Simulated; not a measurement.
**Two states of VF₂**

```
V F
1.0
     4.96417    0.00000    0.00000
     0.00000    4.96417    0.00000
     0.00000    0.00000    3.26320
V F
2 4
Cartesian
  0.0000 0.0000 0.0000
  2.4821 2.4821 1.6316
  1.5091 1.5091 0.0000
  3.4551 3.4551 0.0000
  3.9912 0.9730 1.6316
  0.9730 3.9912 1.6316
```

Single point with r2SCAN. Cutoff 500 eV, PAW datasets, 5×5×7 Γ-centred k mesh, fermi-dirac filling (width 0.1 eV).

State A: V1 up, V2 up (collinear spin). State B: V1 up, V2 down (collinear spin).

Task: Which state is lower, and how do they differ?

Result: State A is lower by 1.3 meV an atom at zero smearing.

```json
{"state": "A", "free energy (meV/atom)": "0.0", "largest moment in a small sphere (μB)": "2.33", "net moment (μB/cell)": "6.00", "gap on mesh (eV)": "1.45", "pressure (GPa)": "-7.1", "largest force (eV/Å)": "0.12"}
{"state": "B", "free energy (meV/atom)": "1.3", "largest moment in a small sphere (μB)": "2.32", "net moment (μB/cell)": "0.00", "gap on mesh (eV)": "2.16", "pressure (GPa)": "-7.1", "largest force (eV/Å)": "0.13"}
```

Origin: a known structure type with other elements, at an estimated volume, so it need not be a known compound. Caveats: an odd or shifted mesh can miss the band edges, so this level's true gap may be smaller.

Run times: of two timed runs behind this (inputs of 6 atoms), the shorter needed 69 s of wall time and the longer 71 s, on one thread (processor not recorded). The program was a development build.
